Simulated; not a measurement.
Set up this calculation, as the native input.

| Property | Result |
| --- | --- |
| Task | band structure |
| Functional | revPBE |
| Potentials or basis | built-in PAW |
| Cutoff | 420 eV (not typed: the program's choice for these potentials) |
| k mesh | 9 × 9 × 6 |
| Occupations | fermi-dirac, width 0.05 eV |
| Spin | no spin polarisation |
| Path | [["G", "X", "S", "Y", "G", "Z", "U", "R", "T", "Z"], ["Y", "T"], ["U", "X"], ["S", "R"]] |
| Points for each segment of the path | 14 |

The system is MgSe.

```
CELL_PARAMETERS angstrom
3.05410 0.00000 0.00000
0.00000 3.11211 0.00000
0.00000 0.00000 4.87711
ATOMIC_POSITIONS crystal
Mg 0.00000 0.00000 0.00000
Se 0.00000 0.50000 0.50000
```

The cell was built by a generator and needn't be a form met in nature.

One way to write it, as run:

input.yaml

```yaml
crystal:
  lattice:
    - [3.05410226, 0.0, 0.0]
    - [0.0, 3.1121116, 0.0]
    - [0.0, 0.0, 4.87711312]
  atoms:
    - { symbol: Mg, position: [0.0, 0.0, 0.0] }
    - { symbol: Se, position: [0.0, 0.5, 0.5] }
hamiltonian:
  xc: revpbe
  pseudopotentials: { kind: paw }
kpoints:
  mp_grid: { grid: [9, 9, 6] }
  band_path:
    path:
      - [[0.0, 0.0, 0.0], [0.5, 0.0, 0.0], [0.5, 0.5, 0.0], [0.0, 0.5, 0.0], [0.0, 0.0, 0.0], [0.0, 0.0, 0.5], [0.5, 0.0, 0.5], [0.5, 0.5, 0.5], [0.0, 0.5, 0.5], [0.0, 0.0, 0.5]]
      - [[0.0, 0.5, 0.0], [0.0, 0.5, 0.5]]
      - [[0.5, 0.0, 0.5], [0.5, 0.0, 0.0]]
      - [[0.5, 0.5, 0.0], [0.5, 0.5, 0.5]]
    npoints: 14
scf:
  occupations: { method: fermi_dirac, width: 0.05 }
  n_extra_bands: 6
output:
  forces: true
  stress: true
  eigenvalues: true
  fatbands: false
```

Potentials or basis: built-in PAW.

The run is started by

```bash
$ dft run input.yaml --threads 2 --pin off --max-ram 5632MiB --backend cpu --events-out ev --progress --plain --runs-dir out
```

It gave:

```
Pressure               : 0.9 GPa
Band gap on the k mesh : none (metal or under the smearing width)
```

Caveat: the PAW data sets come from PBE, with cores solved anew for the run's functional, which leaves a small shift of forces and pressure.

It took 3.9 s on 2 threads of Arm Neoverse V2, on a shared host, peak memory 0.35 GiB.
